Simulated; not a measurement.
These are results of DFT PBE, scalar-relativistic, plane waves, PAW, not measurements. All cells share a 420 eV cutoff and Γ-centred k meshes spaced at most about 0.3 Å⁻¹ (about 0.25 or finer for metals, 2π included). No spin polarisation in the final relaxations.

These are static total energies at zero pressure. All come from trial cells, and lower structures may exist.

Question: Which of these relaxed structures of Ga3BSb4 is the lowest in energy?
1.

```cif
data_structure
_symmetry_space_group_name_H-M 'P-4m2'
_symmetry_Int_Tables_number 115
_cell_length_a 4.2017
_cell_length_b 4.2017
_cell_length_c 12.1257
_cell_angle_alpha 90.000
_cell_angle_beta 90.000
_cell_angle_gamma 90.000
_cell_volume 214.07
loop_
_atom_site_label
_atom_site_type_symbol
_atom_site_symmetry_multiplicity
_atom_site_Wyckoff_symbol
_atom_site_fract_x
_atom_site_fract_y
_atom_site_fract_z
_atom_site_occupancy
Ga1 Ga 2 e 0.00000 0.00000 0.76509 1
Ga2 Ga 1 c 0.50000 0.50000 0.50000 1
B1 B 1 b 0.50000 0.50000 0.00000 1
Sb1 Sb 2 g 0.50000 0.00000 0.63282 1
Sb2 Sb 2 g 0.50000 0.00000 0.10152 1
```

2.

```cif
data_structure
_symmetry_space_group_name_H-M 'P-43m'
_symmetry_Int_Tables_number 215
_cell_length_a 5.9793
_cell_length_b 5.9793
_cell_length_c 5.9793
_cell_angle_alpha 90.000
_cell_angle_beta 90.000
_cell_angle_gamma 90.000
_cell_volume 213.77
loop_
_atom_site_label
_atom_site_type_symbol
_atom_site_symmetry_multiplicity
_atom_site_Wyckoff_symbol
_atom_site_fract_x
_atom_site_fract_y
_atom_site_fract_z
_atom_site_occupancy
Ga1 Ga 3 c 0.00000 0.50000 0.50000 1
B1 B 1 a 0.00000 0.00000 0.00000 1
Sb1 Sb 4 e 0.77047 0.77047 0.22953 1
```

3.

```cif
data_structure
_symmetry_space_group_name_H-M 'P3m1'
_symmetry_Int_Tables_number 156
_cell_length_a 4.2116
_cell_length_b 4.2116
_cell_length_c 14.0133
_cell_angle_alpha 90.000
_cell_angle_beta 90.000
_cell_angle_gamma 120.000
_cell_volume 215.26
loop_
_atom_site_label
_atom_site_type_symbol
_atom_site_symmetry_multiplicity
_atom_site_Wyckoff_symbol
_atom_site_fract_x
_atom_site_fract_y
_atom_site_fract_z
_atom_site_occupancy
Ga1 Ga 1 c 0.66667 0.33333 0.26225 1
Ga2 Ga 1 c 0.66667 0.33333 0.73957 1
Ga3 Ga 1 b 0.33333 0.66667 0.00076 1
B1 B 1 b 0.33333 0.66667 0.50288 1
Sb1 Sb 1 c 0.66667 0.33333 0.45411 1
Sb2 Sb 1 c 0.66667 0.33333 0.93015 1
Sb3 Sb 1 b 0.33333 0.66667 0.19168 1
Sb4 Sb 1 b 0.33333 0.66667 0.66839 1
```

Answer: 2. It has Ga and B ordered on zinc blende sites, space group P-43m (No. 215); the next, 1, with Ga and B ordered on zinc blende sites, space group P-4m2 (No. 115), lies 16 meV/atom higher. Counting Sb atoms around B and Ga (those within 1.25 times the shortest such distance or 1.15 times the sum of covalent radii), the lowest and the next both have Ga 4, B 4. Even the lowest lies +0.06 eV/atom against the elements.

These runs have no spin–orbit coupling, which can matter for Sb. Cells relaxed within their symmetry can be saddle points. Some types were kept out of the candidates beforehand, so the set may lack a known form.

Timing: 3 of the runs behind this (PBE cell relaxation; inputs of 8 atoms) needed 47 s to 3.7 min of wall time each, on one thread of Intel Xeon 6975P-C (Granite Rapids). Launch command: `dft run input.yaml --threads 1 --pin off --max-ram 2560MiB --backend cpu --events-out ev --progress --plain --runs-dir out`. The hosts were shared, and the program was a development build.
